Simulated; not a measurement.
Which of these structures of MgF2 lies lowest?

These are results of DFT, PBE, all-electron LAPW, scalar-relativistic, not measurements.

Each cell is taken as listed (from a database or a relaxation; residual pressures are under 0.6 GPa and forces under 0.08 eV/Å), on meshes of about 0.2 Å⁻¹ spacing; energies are extrapolated to zero smearing, with no zero-point or thermal terms. Other structures, the observed one among them, may be missing from this set and lie lower. No run is spin-polarised.

Problem. Order the structures by energy per atom, lowest first, and give the differences.
A.
```
Mg F
1.0
     3.11236    0.00000    0.00000
    -1.55618    2.69538    0.00000
     0.00000    0.00000    5.15123
Mg F
1 2
Direct
  0.00000 0.00000 0.00000
  0.33333 0.66667 0.18271
  0.66667 0.33333 0.81729
```
(CdI2 type, relaxed by us; 13×13×7 mesh on the primitive cell, smearing 0.05 eV, P = 0.1 GPa)
B.
```
Mg F
1.0
     0.00000    2.49965    2.49965
     2.49965    0.00000    2.49965
     2.49965    2.49965    0.00000
Mg F
1 2
Direct
  0.00000 0.00000 0.00000
  0.25000 0.25000 0.25000
  0.75000 0.75000 0.75000
```
(fluorite type, relaxed by us; 14×14×14 mesh on the primitive cell, smearing 0.05 eV, P = 0.0 GPa)

Solution. A (0 meV/atom), B (55 meV/atom).

Time and hardware: of two timed runs behind this (inputs of 3 atoms), the shorter took 19 s of wall time and the longer 31 s, on one thread (processor not recorded). The program was a development build.
